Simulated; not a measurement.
H started midway between two neighbours in rocksalt MgO, 65 atoms, charge +1

All numbers come from an electronic-structure code (PAW, plane waves, no spin–orbit coupling) at the single k point (¼, ¼, ¼) without its symmetry partners. The atoms were relaxed with PBEsol in a fixed cell; other functionals are single points on those atoms unless said otherwise. The valence top and gap of the host come from its small cell on a dense mesh, with the band extrema sought between the mesh points, lined up by the mean potential, PBEsol gap 4.62 eV, HSE06 gap 6.46 eV. The charge correction uses an assumed dielectric constant of 9.8.

Cell: a = 8.429 Å, b = 8.429 Å, c = 8.429 Å, α = 90.00°, β = 90.00°, γ = 90.00°.

Nearest atoms after relaxation, from the placed atom (for vacancies from the middle of the vacant sites): O at 0.99 Å, Mg at 1.93 Å, Mg at 1.93 Å, Mg at 1.93 Å, O at 2.16 Å, O at 2.18 Å, O at 2.18 Å, Mg at 2.62 Å.

Chemical potentials μ are those of reference phases of the elements at zero temperature by the same functional (the usual solids, diamond for C, grey Sn, and the molecules H2, N2, O2, F2, Cl2, Br2 and S8).

```tsv
functional	E(defect) − E(host) − Σ nμ + q·E_VBM (eV)	monopole (eV)	alignment (eV)	formation energy at E_F = VBM (eV)	moment (μB)	wall time, shared host
PBEsol	-0.77	0.25	-0.04	-0.56	0 (no spin)	15 s on NVIDIA H100 (relaxation)
HSE06	-1.69	0.25	-0.03	-1.47	0 (no spin)	20 s on NVIDIA H100
```

Task: How does the monopole term follow by hand for this cubic cell?

Result: q²·α·e²/(4πε₀)/(2εL) with the Madelung constant α = 2.837 and e²/4πε₀ = 14.40 eV·Å: 1 × 2.837 × 14.40 / (2 × 9.8 × 8.429) = 0.25 eV.

HSE06 one-electron levels near the gap (the ten most localised at most), from the host's valence top, not corrected for the charge's images:

```csv
level (eV),spin,filling,atoms sharing it,element of the atom with most weight
-0.06,both,2.00,33.2,spread
-0.04,both,2.00,33.8,spread
```

All elements are taken at their own reference at once; growth conditions shift these energies, within the limits that competing phases set.

One k point and a cell of this size can leave errors of several tenths of an eV in such numbers.
